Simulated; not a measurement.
# LaCoO3: the cost of one run

Program: an electronic-structure code. Level of theory: DFT PBE+U (U_eff = 3.3 eV on Co 3d), scalar-relativistic, plane waves, PAW. These are calculated values, not measurements.

1 further run of the same task is left out (it didn't finish).

### 1 The system as given

It takes space group Pm-3m (No. 221, cubic). Conventional cell: a = 3.833 Å, b = 3.833 Å, c = 3.833 Å, α = 90.00°, β = 90.00°, γ = 90.00°. La (site symmetry m-3m) is surrounded by 12 O at 2.71 Å. Co (site symmetry m-3m) has 6 O at 1.92 Å as nearest neighbours. Around O (site symmetry 4/mmm) lie 2 Co at 1.92 Å and 4 La at 2.71 Å.

As a file:

```xyz
5
Lattice="3.8327 0.0000 0.0000 0.0000 3.8327 0.0000 0.0000 0.0000 3.8327" Properties=species:S:1:pos:R:3 pbc="T T T"
La    0.0000    0.0000    0.0000
Co    1.9163    1.9163    1.9163
O     0.0000    1.9163    1.9163
O     1.9163    1.9163    0.0000
O     1.9163    0.0000    1.9163
```

Starting moments: Co 4.00 μB.

### 2 Seeding the open shells on a coarse mesh

Input file input.yaml:

```yaml
crystal:
  lattice:
    - [3.8326924689, 0.0, 0.0]
    - [0.0, 3.8326924689, 0.0]
    - [0.0, 0.0, 3.8326924689]
  atoms:
    - { symbol: La, position: [0.0, 0.0, 0.0] }
    - { symbol: Co, position: [0.5, 0.5, 0.5], spin: 4.0 }
    - { symbol: O, position: [0.0, 0.5, 0.5] }
    - { symbol: O, position: [0.5, 0.5, 0.0] }
    - { symbol: O, position: [0.5, 0.0, 0.5] }
basis:
  ecutwfc: 420
  ecutrho_ratio: 4
kpoints:
  mp_grid: { grid: [4, 4, 4] }
hamiltonian:
  xc: pbe
  hubbard: { sites: [{ species: Co, l: d, u_eff: 3.3 }] }
scf:
  occupations: { method: gaussian, width: 0.05 }
output:
  forces: true
  stress: true
  eigenvalues: true
  populations: true
  hubbard: { sites: [{ species: La, l: f }, { species: Co, l: d }] }
magnetization:
  spin_polarized: true
```

On the command line:

```console
dft run input.yaml --threads 4 --pin off --max-ram 8192MiB --backend cpu --events-out ev --progress --plain --runs-dir out
```

Q: Estimate wall time and peak memory on 4 threads of Intel Xeon 6975P-C (Granite Rapids), shared host.

About 46 s, with a peak of 0.83 GiB.
